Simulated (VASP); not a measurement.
## SnTe2: single point with LDA

SnTe2:

```
CELL_PARAMETERS angstrom
2.07756 1.19948 6.19924
-2.07756 1.19948 6.19924
0.00000 -2.39896 6.19924
ATOMIC_POSITIONS crystal
Sn 0.99893 0.99893 0.99893
Te 0.43602 0.43602 0.43602
Te 0.23172 0.23172 0.23172
```

The cell was built by a generator and needn't be a form met in nature.

```json
{
 "Program": "VASP 6.6.1",
 "Task": "single point",
 "Functional": "LDA",
 "Potentials or basis": "VASP PAW LDA potentials, release 64 (Sn_d, Te)",
 "Cutoff": "520 eV",
 "k mesh": "6 × 6 × 6",
 "Occupations": "fermi-dirac, width 0.02 eV",
 "Spin": "no spin polarisation",
 "Dipole correction": "no",
 "Further INCAR settings": "ALGO = Fast; EDIFF = 1e-07; NBANDS = 20"
}
```

* Pressure: -1.9 GPa
* Largest force: 0.192 eV/Å
* Band gap on the k mesh: none (metal or under the smearing width)

Forces in eV/Å, atoms in the order of the input:
```
Sn   0.000  0.000  0.014
Te   0.000  0.000  0.177
Te   0.000  0.000 -0.192
```

Stress tensor (GPa, compression positive):
```
-1.81  0.00  0.00
 0.00 -1.81  0.00
 0.00  0.00 -2.20
```

Levels at points of the mesh, in eV from the Fermi level:
| k point | band 9 | band 10 | band 11 | band 12 | band 13 | band 14 | band 15 | band 16 | band 17 | band 18 |
| --- | --- | --- | --- | --- | --- | --- | --- | --- | --- | --- |
| (0.00, 0.00, 0.00) | -0.88 | -0.85 | -0.85 | -0.78 | -0.78 | -0.48 | 2.74 | 2.74 | 4.06 | 6.15 |
| (0.50, 0.00, 0.00) | -4.87 | -3.08 | -2.38 | -2.01 | -1.89 | 0.34 | 1.34 | 3.63 | 4.37 | 6.18 |
| (0.50, 0.50, 0.00) | -5.01 | -2.98 | -2.91 | -2.11 | -0.13 | 0.53 | 2.25 | 2.51 | 3.11 | 4.40 |
| (0.50, 0.50, 0.50) | -3.11 | -1.48 | -1.48 | 0.18 | 0.18 | 1.34 | 2.40 | 2.40 | 2.74 | 4.01 |

Wall time 2.5 min on 1 thread of Intel(R) Xeon(R) Platinum 8259CL CPU @ 2.50GHz (Skylake/Cascade Lake), with other jobs on the host, peak memory 0.29 GiB.

The run has no spin-orbit coupling, so splittings on Te are missing.
